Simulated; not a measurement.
# NbCu3Se4: forces, levels, charges and fields

Aim: for NbCu3Se4, a known structure type filled with other elements, at an estimated volume, find its forces and stress, its levels, and how its atoms share the electrons. The atoms and the cell stay fixed.

Program: an electronic-structure code. Level of theory: DFT, r2SCAN, no spin polarisation, plane waves, PAW. These are calculated values, not measurements.

### 1 The cell

Symmetry: P-43m, No. 215, cubic system. Conventional cell: a = 5.793 Å, b = 5.793 Å, c = 5.793 Å, α = 90.00°, β = 90.00°, γ = 90.00°. Cu (site symmetry -42m) has 4 Se at 2.48 Å as nearest neighbours. Nb (site symmetry -43m) is surrounded by 4 Se at 2.43 Å. Around Se (site symmetry 3m) lie 1 Nb at 2.43 Å and 3 Cu at 2.48 Å.

The coordinates stand in the input below.

It is a restart: the density comes from an earlier run on this cell.

### 2 The calculation

Input file input.yaml:

```yaml
crystal:
  lattice:
    - [5.792833, 0.0, 0.0]
    - [0.0, 5.792833, 0.0]
    - [0.0, 0.0, 5.792833]
  atoms:
    - { symbol: Cu, position: [0.5, 0.0, 0.0] }
    - { symbol: Cu, position: [0.0, 0.5, 0.0] }
    - { symbol: Cu, position: [0.0, 0.0, 0.5] }
    - { symbol: Nb, position: [0.0, 0.0, 0.0] }
    - { symbol: Se, position: [0.2426, 0.2426, 0.2426] }
    - { symbol: Se, position: [0.2426, 0.7574, 0.7574] }
    - { symbol: Se, position: [0.7574, 0.7574, 0.2426] }
    - { symbol: Se, position: [0.7574, 0.2426, 0.7574] }
  symmetry: { tolerance: 0.0003 }
kpoints:
  mp_grid: { grid: [5, 5, 5], shift: [0, 0, 0] }
  band_path:
    path:
      - [0.0, 0.0, 0.0]
      - [0.0, 0.5, 0.0]
      - [0.5, 0.5, 0.0]
      - [0.0, 0.0, 0.0]
      - [0.5, 0.5, 0.5]
      - [0.0, 0.5, 0.0]
      - [0.5, 0.5, 0.5]
      - [0.5, 0.5, 0.0]
    npoints: 10
magnetization:
  spin_polarized: false
scf:
  occupations: { method: fermi_dirac }
  lower_state_search: "off"
  max_iter: 200
hamiltonian:
  pseudopotentials: { kind: paw }
  xc: r2scan
basis:
  ecutwfc: 500
  fft_grid_basis: typed
output:
  forces: true
  stress: true
  eigenvalues: true
  bader: true
  populations: true
  elf: true
  write_potential: true
  volumetric_format: npy
  dos:
    e_range: [-12, 8]
    de: 0.05
    projected: { site_lists: { Cu: [Cu], Nb: [Nb], Se: [Se] } }
checkpoint:
  read: saved_state
```

Launch:

```bash
$ dft run input.yaml --threads 1 --pin off --max-ram 2560MiB --backend cpu --events-out ev --progress --plain --runs-dir out
```

What it wrote:

```text
Warning: RAYON_NUM_THREADS=1 ignored (pool sized by the plan → 1); use --threads N
Engine: dft, x86_64-unknown-linux-gnu
Pseudopotentials: kind: paw
Pseudopotential: Cu, paw, valence charge 19, recommended cutoff 500 eV (meta_gga), Cu.paw
Pseudopotential: Nb, paw, valence charge 13, recommended cutoff 500 eV (meta_gga), Nb.paw
Pseudopotential: Se, paw, valence charge 16, recommended cutoff 500 eV (meta_gga), Se.paw
Functional definition: r2SCAN
  parameter k0 = 0.174
  parameter k1 = 0.065
  parameter a1 = 4.9479
  exchange = r2scan_x(k0 = k0, k1 = k1, a1 = a1)
  correlation = r2scan_c
Crystal: 8 atoms, lattice volume = 194.390 Å³
Basis set: ecut = 500 eV, 4945 PW (Γ), exchange–correlation on 180×180×180 points (64 copies of the dense FFT grid, shifted against one another)
Bands: 81, of which v1, the nominal top of the filled ones, is band 67 counted from 1 (66 counted from 0)
Symmetry: 24 space group operations
Space group: P-43m (ITA 215), of the structure as read, at distance tolerance 1.7e-3 Å
k-points: 10 of 125 (time reversal used)
Non-local potential: Cu, projectors of the file, l = 0: 3, l = 1: 2, l = 2: 3, l = 3: 1
Non-local potential: Nb, projectors of the file, l = 0: 3, l = 1: 2, l = 2: 2, l = 3: 1
Non-local potential: Se, projectors of the file, l = 0: 2, l = 1: 2, l = 2: 3, l = 3: 1
PAW form: soft (Blöchl's): semilocal exchange-correlation on the pseudo side does not see the compensation charge
PAW frozen core: Cu, regenerated for the run's functional (the file was generated under x = pbe(κ = 0.804, μ = 0.2195149727645171), c = pbe(β = 0.06672455060314922))
PAW frozen core: Nb, regenerated for the run's functional (the file was generated under x = pbe(κ = 0.804, μ = 0.2195149727645171), c = pbe(β = 0.06672455060314922))
PAW frozen core: Se, regenerated for the run's functional (the file was generated under x = pbe(κ = 0.804, μ = 0.2195149727645171), c = pbe(β = 0.06672455060314922))
PAW one-centre angular grid: Cu, 590 points (default); XC on 160 Gauss nodes
PAW one-centre angular grid: Nb, 590 points (default); XC on 160 Gauss nodes
PAW one-centre angular grid: Se, 590 points (default); XC on 160 Gauss nodes
Initial density: read from a saved state, or passed on in memory by an earlier SCF of this step, an earlier step, the calling program or the single point that the run made first
Initial wavefunctions: pseudopotential atomic-orbital guess
Functional: x = r2scan, c = r2scan; τ floored in thin density (d = 2e-4 eV/Å³)
iter 1 solved again at ethr=9.38e-7 eV; its pass at ethr=3.10e-3 eV (dr2=1.26e-3 eV) is discarded
SCF iter   1: F=-46374.619879 eV  HF=-46374.617131 eV  |F-HF|=2.75e-3  |Δ(HF+E_count)|=         —  Δρ=9.25e-4  dr2=1.53e-3  dr2_τ=3.83e-4  ethr=9.38e-7  ⟨swp⟩=3.0  Hψ=5034  notcnv=0
preconditioner: auto → Resta (q_TF=auto, 2.564 Å⁻¹)  ε∞=6.6  [insulator: Δε(μ)=1.732 eV  Ē_g=8.864 eV  σ=0.100 eV  W_gap=1.00  n_scr=56 (ndim 8)  ℏωp=21.0 eV  f_vac=0.233  D(μ)=0.00/eV (n_scr^D=0)  ε∞_Penn≈6.6]
SCF iter   2: F=-46374.620303 eV  HF=-46374.620277 eV  |F-HF|=2.63e-5  |Δ(HF+E_count)|=   3.15e-3  Δρ=5.10e-4  dr2=6.14e-4  dr2_τ=3.80e-5  ethr=9.38e-7  ⟨swp⟩=2.0  Hψ=1234  notcnv=0
SCF iter   3: F=-46374.620103 eV  HF=-46374.620613 eV  |F-HF|=5.09e-4  |Δ(HF+E_count)|=   3.36e-4  Δρ=5.77e-4  dr2=4.30e-4  dr2_τ=7.93e-6  ethr=4.58e-7  ⟨swp⟩=2.0  Hψ=1146  notcnv=0
SCF iter   4: F=-46374.620421 eV  HF=-46374.620558 eV  |F-HF|=1.37e-4  |Δ(HF+E_count)|=   5.47e-5  Δρ=2.91e-4  dr2=1.59e-4  dr2_τ=6.84e-6  ethr=3.21e-7  ⟨swp⟩=2.0  Hψ=1490  notcnv=0
SCF iter   5: F=-46374.620528 eV  HF=-46374.620528 eV  |F-HF|=4.57e-7  |Δ(HF+E_count)|=   2.93e-5  Δρ=9.06e-5  dr2=2.10e-5  dr2_τ=7.77e-7  ethr=1.19e-7  ⟨swp⟩=2.0  Hψ=955  notcnv=0
SCF iter   6: F=-46374.620451 eV  HF=-46374.620450 eV  |F-HF|=5.36e-7  |Δ(HF+E_count)|=   7.82e-5  Δρ=3.55e-5  dr2=1.56e-6  dr2_τ=5.17e-8  ethr=1.57e-8  ⟨swp⟩=2.0  Hψ=1120  notcnv=0
SCF iter   7: F=-46374.620451 eV  HF=-46374.620451 eV  |F-HF|=2.48e-7  |Δ(HF+E_count)|=   1.17e-6  Δρ=1.48e-5  dr2=3.62e-7  dr2_τ=4.77e-9  ethr=1.17e-9  ⟨swp⟩=2.0  Hψ=1120  notcnv=0
SCF iter   8: F=-46374.620451 eV  HF=-46374.620452 eV  |F-HF|=2.24e-8  |Δ(HF+E_count)|=   2.64e-8  Δρ=6.11e-6  dr2=6.11e-8  dr2_τ=6.88e-10  ethr=7.46e-11  ⟨swp⟩=9.8  Hψ=5608  notcnv=0
SCF 1 converged in 8 iterations: F = -46374.620451 eV  dr2 = 6.11e-8
NSCF: frozen V_eff on 71 k-points
SCF converged after 8 iterations
Free energy (F): -46374.620451 eV
Harris-Foulkes:  -46374.620452 eV  (|F-HF|=2.24e-8)
Internal energy: -46374.620302 eV  (E = F + TS)
E sigma→0 (E₀):  -46374.620377 eV
Entropy (-TS):   -0.000149 eV (-0.019 meV/atom)
Fermi energy:    8.127085 eV
--- Per-component energies (eV) ---
  E_band       = -3475.947147
  E_kinetic    = 1764.027090
  E_local      = -30512.813954  (includes V_loc(G=0)·N_el)
  E_nonlocal   = -1051.382395
  E_hartree    = 14040.494532
  E_xc         = -808.859549
  E_vxc        = -1025.531366  (∫ρ·V_xc dr)
  E_paw        = -15845.899853  (= ΣΔE_a)
  E_vpaw       = -793.178518  (= ΣTr[D̂ρ^β])
  E_aug_tail   = -0.000385  (compensation charges beyond the density's cutoff)
  E_vtau       = 61.983474  (kinetic-family band-sum trace: ∫τ·v_τ [+ j·A + Jᵃ·Aᵃ] dr)
  E_ewald      = -13952.030952
  E_core_change = -8.154836  (= ΣΔE_core)
  E_smearing   = -0.000149  (= −TS)
  E_closure    = 0.000000  (closes the sum)
  Σ components = -46374.620451   (vs F -46374.620451, Δ=0.00e0)
--- Forces (eV/Å), atoms counted from 1 ---
  atom   1  Cu     0.00000000     0.00000000    -0.00000000
  atom   2  Cu     0.00000000    -0.00000000     0.00000000
  atom   3  Cu     0.00000000     0.00000000     0.00000000
  atom   4  Nb    -0.00000000     0.00000000    -0.00000000
  atom   5  Se     0.11103311     0.11103311     0.11103311
  atom   6  Se     0.11103311    -0.11103311    -0.11103311
  atom   7  Se    -0.11103311    -0.11103311     0.11103311
  atom   8  Se    -0.11103311     0.11103311    -0.11103311
  max |Σ_I F_I| component: 1.67e-16 eV/Å
--- Stress (GPa, compression-positive) ---
       -1.721451       0.000000       0.000000
       -0.000000      -1.721451      -0.000000
       -0.000000      -0.000000      -1.721451
  P = ⅓ Tr σ = -1.7215 GPa (-17.215 kbar)
--- Band table (eV; the first three rows and the last of 10) ---
  k-point 0: bands = ["-108.2176", "-108.2176", "-108.2176", "-64.1210", "-64.1210", "-64.1210", "-64.0327", "-64.0327", "-64.0327", "-64.0327", "-64.0327", "-64.0327", "-49.6513", "-40.9076", "-40.9076", "-40.9074", "-40.9074", "-40.9074", "-40.9072", "-40.9072", "-40.9072", "-40.8978", "-40.8978", "-40.8978", "-40.8939", "-40.8910", "-40.8910", "-40.8910", "-40.8909", "-40.8909", "-40.8906", "-40.8906", "-40.8906", "-25.0826", "-25.0826", "-25.0826", "-6.5895", "-5.6784", "-5.6784", "-5.6784", "1.8445", "1.8445", "2.7628", "3.5422", "3.5422", "3.5422", "4.1789", "4.1789", "4.1789", "4.6491", "4.6491", "4.6491", "4.8622", "4.8622", "5.4830", "5.4830", "5.4875", "5.4875", "5.4875", "5.4959", "6.0310", "6.0310", "6.0310", "6.0518", "6.9107", "6.9107", "6.9107", "9.2657", "9.2657", "9.5517", "9.5865", "9.5865", "9.5865", "12.8702", "12.8702", "13.2257", "13.2257", "13.2257", "13.9293", "14.6601", "14.6601"]
  k-point 1: bands = ["-108.2176", "-108.2176", "-108.2176", "-64.1210", "-64.1210", "-64.1210", "-64.0327", "-64.0327", "-64.0327", "-64.0327", "-64.0327", "-64.0327", "-49.6513", "-40.9076", "-40.9076", "-40.9074", "-40.9074", "-40.9074", "-40.9073", "-40.9072", "-40.9072", "-40.8979", "-40.8978", "-40.8978", "-40.8939", "-40.8910", "-40.8909", "-40.8909", "-40.8909", "-40.8909", "-40.8906", "-40.8906", "-40.8906", "-25.0832", "-25.0827", "-25.0827", "-6.5210", "-5.7594", "-5.6781", "-5.6781", "1.9200", "2.0090", "2.8640", "3.3770", "3.5765", "3.5765", "4.0034", "4.1553", "4.1553", "4.3775", "4.6399", "4.6399", "4.9034", "5.0505", "5.3652", "5.4119", "5.4917", "5.4925", "5.4925", "5.5904", "5.9575", "5.9575", "6.0471", "6.0657", "6.6360", "6.9014", "6.9014", "9.1022", "9.3871", "9.4835", "9.6899", "9.6899", "10.3794", "12.8044", "13.0282", "13.1825", "13.4078", "13.4078", "14.3135", "14.7601", "14.9535"]
  k-point 2: bands = ["-108.2176", "-108.2176", "-108.2176", "-64.1210", "-64.1210", "-64.1210", "-64.0327", "-64.0327", "-64.0327", "-64.0327", "-64.0327", "-64.0327", "-49.6513", "-40.9075", "-40.9075", "-40.9075", "-40.9074", "-40.9074", "-40.9073", "-40.9073", "-40.9073", "-40.8979", "-40.8978", "-40.8978", "-40.8938", "-40.8910", "-40.8909", "-40.8909", "-40.8909", "-40.8909", "-40.8907", "-40.8907", "-40.8907", "-25.0841", "-25.0827", "-25.0827", "-6.3613", "-5.9391", "-5.6775", "-5.6775", "2.0672", "2.4297", "2.9668", "3.1535", "3.6389", "3.6389", "3.7117", "3.8853", "4.1144", "4.1144", "4.6225", "4.6225", "4.9572", "5.2886", "5.3149", "5.3196", "5.4901", "5.4901", "5.4916", "5.5736", "5.8549", "5.8549", "6.0816", "6.1006", "6.2727", "6.8901", "6.8901", "8.9433", "9.5576", "9.6318", "9.8274", "9.8274", "11.3997", "12.6019", "12.9433", "13.9947", "14.0029", "14.0029", "14.3701", "15.3161", "15.5411"]
  k-point 9: bands = ["-108.2176", "-108.2176", "-108.2176", "-64.1211", "-64.1209", "-64.1209", "-64.0328", "-64.0328", "-64.0328", "-64.0327", "-64.0327", "-64.0327", "-49.6512", "-40.9074", "-40.9074", "-40.9074", "-40.9074", "-40.9074", "-40.9074", "-40.9073", "-40.9073", "-40.8979", "-40.8979", "-40.8979", "-40.8938", "-40.8909", "-40.8909", "-40.8909", "-40.8909", "-40.8909", "-40.8907", "-40.8907", "-40.8907", "-25.0841", "-25.0841", "-25.0841", "-6.0343", "-5.8686", "-5.8686", "-5.8491", "2.3994", "2.3994", "2.5011", "3.0539", "3.6730", "3.6730", "3.8934", "3.8934", "3.9571", "4.1087", "4.2449", "4.2449", "5.2415", "5.2415", "5.3202", "5.4010", "5.4010", "5.4168", "5.5867", "5.5867", "5.6030", "5.7768", "5.8540", "5.8540", "7.1767", "7.1767", "7.2138", "9.4816", "9.4816", "10.0995", "10.3070", "10.3070", "11.2516", "11.6773", "11.6773", "13.5322", "14.3630", "14.3630", "14.7697", "15.3086", "15.7965"]
--- Löwdin populations: 8 sites ---
  site symbol       q [e]
     0     Cu     18.3525
     1     Cu     18.3525
     2     Cu     18.3525
     3     Nb     12.7079
     4     Se     16.4103
     5     Se     16.4103
     6     Se     16.4103
     7     Se     16.4103
  spilling = 0.004429 (of n_electrons = 134.000000)
--- Bader charges: 8 sites ---
  site symbol  charge [e]  shift [e]
     0     Cu      0.3786     0.0029
     1     Cu      0.3786     0.0029
     2     Cu      0.3787     0.0029
     3     Nb      1.5686     0.0015
     4     Se     -0.6761     0.0025
     5     Se     -0.6761     0.0025
     6     Se     -0.6761     0.0025
     7     Se     -0.6761     0.0025
  estimated error of the sums over rays = 3.8e-4 e
```

It took 2.7 min on 1 thread of Intel Xeon Platinum 8488C (Sapphire Rapids), shared host; peak memory 1.3 GiB.

### 3 Forces and stress

The largest forces, with each atom's nearest neighbour:

```tsv
atom	force (eV/Å)	nearest	distance (Å)	direction
Se5	0.192	Nb4	2.43	away from it
Se7	0.192	Nb4	2.43	away from it
Se8	0.192	Nb4	2.43	away from it
Se6	0.192	Nb4	2.43	away from it
```

Diagonalising the stress gives -1.72, -1.72, -1.72 GPa, so P = -1.72 GPa (positive in compression).

### 4 Band structure

From bands.tsv, levels at the corners of the path, in eV from the valence-band top on the mesh:

```tsv
point	band 65	band 66	band 67	band 68	band 69	band 70
Γ	-0.30	-0.30	-0.30	2.05	2.05	2.34
X	-1.04	-0.32	-0.32	1.71	2.37	2.44
M	-0.65	-0.65	-0.01	2.20	2.30	2.41
Γ	-0.30	-0.30	-0.30	2.05	2.05	2.34
R	0.14	0.14	0.14	2.34	2.34	3.02
X	-1.04	-0.32	-0.32	1.71	2.37	2.44
R	0.14	0.14	0.14	2.34	2.34	3.02
M	-0.65	-0.65	-0.01	2.20	2.30	2.41
```

The same bands between the corners:

```
distance (1/Å)  band 67  band 68
          0.00    -0.30     2.05
          0.16    -0.31     1.95
          0.33    -0.32     1.79
          0.49    -0.32     1.72
          0.65    -0.34     1.76
          0.81    -0.29     1.98
          0.98    -0.07     2.17
          1.16    -0.04     2.19
          1.39    -0.26     2.07
          1.62    -0.28     2.02
          1.85    -0.30     2.05
          2.13    -0.30     2.11
          2.42    -0.27     2.20
          2.70     0.10     2.32
          2.94     0.06     2.26
          3.17    -0.26     2.15
          3.40    -0.33     1.81
          3.63    -0.33     1.74
          3.86    -0.32     2.04
          4.09    -0.04     2.21
          4.32     0.14     2.34
          4.49     0.11     2.20
          4.65     0.04     2.08
          4.81     0.00     2.16
```

### 5 Total and projected density of states

States per cell by energy window, from dos.tsv and pdos.tsv (tetrahedra; eV from the Fermi level):

```tsv
from	to	total	Cu s	Cu d	Nb d	Se p
-7.0	-6.0	0.47	0.10	0.02	0.10	0.24
-6.0	-5.0	5.58	0.89	0.58	0.80	3.09
-5.0	-4.0	12.73	0.08	4.25	0.95	6.92
-4.0	-3.0	6.86	0.04	2.82	0.41	3.33
-3.0	-2.0	21.38	0.10	17.85	1.27	1.77
-2.0	-1.0	6.61	0.07	3.46	0.36	2.55
-1.0	0.0	0.40	0.00	0.17	0.00	0.22
0.0	1.0	0.14	0.01	0.01	0.07	0.04
1.0	2.0	8.53	0.20	0.49	4.22	2.76
2.0	3.0	1.71	0.23	0.05	0.62	0.60
3.0	4.0	1.94	0.89	0.02	0.11	0.39
4.0	5.0	3.69	1.25	0.02	0.18	0.58
```

On the mesh the valence top lies at -0.91 eV and the conduction bottom at 0.82 eV on this scale.

### 6 Charges

By element, from the tables in the log (a charge is positive for electrons lost): Löwdin charges also hold the electrons that the projection spills.

```tsv
element	atoms	Bader charge (e)	Bader volume (Å³)	Löwdin charge (e)
Cu	3	+0.38	15.9	+0.65
Nb	1	+1.57	14.3	+0.29
Se	4	-0.68	33.1	-0.41
```

The Löwdin projection spills 0.4 % of the electrons and depends on the orbitals chosen; where it disagrees with Bader's partition, neither is an observable.

### 7 Maps of the fields

Maps in the plane spanned by b and c at height 0.000 along a (axes of the input's cell), one cell: b runs left to right (18 points from zero), c bottom to top (18 points), 90° apart. Inside the augmentation spheres the fields are the smooth ones.

Valence density. Ten steps from '0' (0.01 e/Å³) to '9' (70.50 e/Å³), finer at the low end (step k begins (100^(k/10) - 1)/99 of the way up):
```
443100026762000134
331000012321000013
110000000000000001
000000000000000000
000000000000000000
000000000000000000
321000000000000012
762000000000000026
973000000000000037
762000000000000026
321000000000000012
000000000000000000
000000000000000000
000000000000000000
110000000000000001
331000012321000013
443100026762000134
443100037973000134
```

ELF. Ten even steps from '0' (0.01) to '9' (0.93):
```
577213124742131277
774133112221133147
221244311111344212
113455421112455431
233455421012455433
111344310001344311
221122100000122112
742111000000011124
972110000000001127
742111000000011124
221122100000122112
111344310001344311
233455421012455433
113455421112455431
221244311111344212
774133112221133147
577213124742131277
057212127972121275
```

Atoms within 0.2 Å of the plane, in fractions of b and c: Cu at (0.50, 0.00), Cu at (0.00, 0.50), Nb at (0.00, 0.00).

At the density minimum on some short contacts:

```tsv
contact	length (Å)	minimum at (fraction)	density (e/Å³)	ELF
Nb4–Se5	2.434	0.50	0.632	0.49
Cu1–Se5	2.485	0.45	0.391	0.24
Cu1–Nb4	2.896	0.50	0.218	0.23
```

### 8 Results

| quantity | value |
| --- | --- |
| largest force | 0.192 eV/Å on Se |
| pressure | -1.7 GPa |
| formation energy (elements from separate runs) | -0.60 eV/atom |
| gap (mesh and path) | 1.57 eV, indirect |
| least direct gap | 2.03 eV |
| Bader charges | Cu +0.38, Nb +1.57, Se -0.68 e |

In words: It is gapped: 1.57 eV, with the least direct gap at 2.03 eV; within 0.7 eV of the edges the states project mainly on Cu d (47 %) and Se p (45 %) below and Nb d (53 %) and Se p (30 %) above. A semilocal functional usually gives too small a gap. At -1.7 GPa the cell is stretched and would shrink. The atoms are not at rest: the largest force, 0.19 eV/Å, acts on Se. Set against separate runs on the elements (Cu fcc, Nb bcc, Se trigonal (grey) selenium), it forms at -0.60 eV per atom, so it holds against falling apart into elements.

Keep in mind: the mesh misses a band edge that the path finds.
